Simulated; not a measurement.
## 4 guesses for Ga2Ge2Se3 and where they end

Theory: DFT PBE, scalar-relativistic, plane waves, PAW. All cells share a 420 eV cutoff and Γ-centred k meshes spaced about 0.3 Å⁻¹ or finer (0.25 for metals, 2π included). No spin polarisation in the final relaxations.

Each guess was relaxed in cell and atoms at zero pressure, within the symmetry of its start. All energies are static (0 K, no zero-point motion). Coordination counts Ge or Se atoms around Ga (for each partner element, those within 1.25 times its shortest distance or 1.15 times the sum of covalent radii, where it is the nearest in units of that sum or under 1.3; a plus sign parts groups by distance over the sum of covalent radii; a slash parts the counts of unlike sites).

| guess | made from | start group | V start (Å³/atom) | end group | V end (Å³/atom) | coordination at the end | gap on mesh (eV) | E over the lowest end (meV/atom) |
| --- | --- | --- | --- | --- | --- | --- | --- | --- |
| 1 | a cell proposed by chemical analogy | I2_13 | 23.5 | I2_13 | 23.8 | Ga 3+3 | 0.10 | 133 |
| 2 | a cell proposed by chemical analogy | R-3m | 21.8 | ? | ? | ? | ? | ? |
| 3 | Er2Al3Si2 type | C2/m | 23.5 | C2/m | 23.8 | Ga 7 | 0 | 24 |
| 4 | a cell proposed by chemical analogy | P3m1 | 22.0 | P3m1 | 26.0 | Ga 4/6 | 0 | 0 |

Guess 2 as it starts:

```
Ga Ge Se
1.0
     1.95000    1.12583   11.60000
    -1.95000    1.12583   11.60000
     0.00000   -2.25167   11.60000
Ga Ge Se
2 2 3
Direct
  0.71160 0.71160 0.71160
  0.28840 0.28840 0.28840
  0.14370 0.14370 0.14370
  0.85630 0.85630 0.85630
  0.00000 0.00000 0.00000
  0.57250 0.57250 0.57250
  0.42750 0.42750 0.42750
```

Question: Fill in the missing row: what does this guess relax into, and where does it rank?

Answer: It ends in space group R-3m (No. 166), with a = 3.986 Å, c = 35.991 Å, 23.6 Å³/atom and no gap. It lies 23 meV/atom over the lowest end, above guess 4 and within the noise of guess 3. Counting Ge or Se atoms around Ga, this end has Ga 3+3 and the lowest (guess 4) has Ga 4/6. The lowest (guess 4) holds Ge–Ge nets (shortest 2.39 Å); in this end the shortest Ge–Ge distance is 3.03 Å.

Space group R-3m:H (No. 166). a = 3.986 Å, b = 3.986 Å, c = 35.991 Å, α = 90.00°, β = 90.00°, γ = 120.00°
| atom | site | symmetry | x | y | z |
| --- | --- | --- | --- | --- | --- |
| Ga | 6c | 3m | 0.0000 | 0.0000 | 0.7100 |
| Ge | 6c | 3m | 0.3333 | 0.6667 | 0.8060 |
| Se | 3a | -3m | 0.0000 | 0.0000 | 0.0000 |
| Se | 6c | 3m | 0.6667 | 0.3333 | 0.8967 |

Energies over the elements count from the elements' standard structures at the same level, with no fitted energy shifts.

Question: Is the lowest end bound against the elements?

Answer: Yes: its formation energy is −0.22 eV/atom. It lies below the elements, which doesn't yet make it stable against other compounds or structures.

The k mesh leaves some 4 meV/atom of noise in the energy of each metallic cell. Weakly bound directions are ill-defined at this level, which has no dispersion term (P3m1), and this can change margins and order among such cells. Kohn–Sham gaps at this level usually fall short of measured ones. The zero gap of P3m1 may come from the functional, which often closes small gaps, or the cell may be a true semimetal. The reference form of Se is held partly by dispersion forces, which this level lacks. With atoms moved at random, P3m1 came back. Without a clear test, and held by symmetry: R-3m, C2/m and I2_13. A lower structure may well exist outside this small set. Some structure types and database cells were kept out of the candidates from the start, so a known form may be missing.

Timing: 8 of the runs behind this (PBE cell relaxation; inputs of 7 to 14 atoms) took 42 s to 15 min of wall time each (median 2.3 min), on one thread of Intel Xeon at 2.7 GHz. Launch command: `dft run input.yaml --threads 1 --pin off --max-ram 2560MiB --backend cpu --events-out ev --progress --plain --runs-dir out`. The hosts were shared, so the times are rough. The program was a development build.
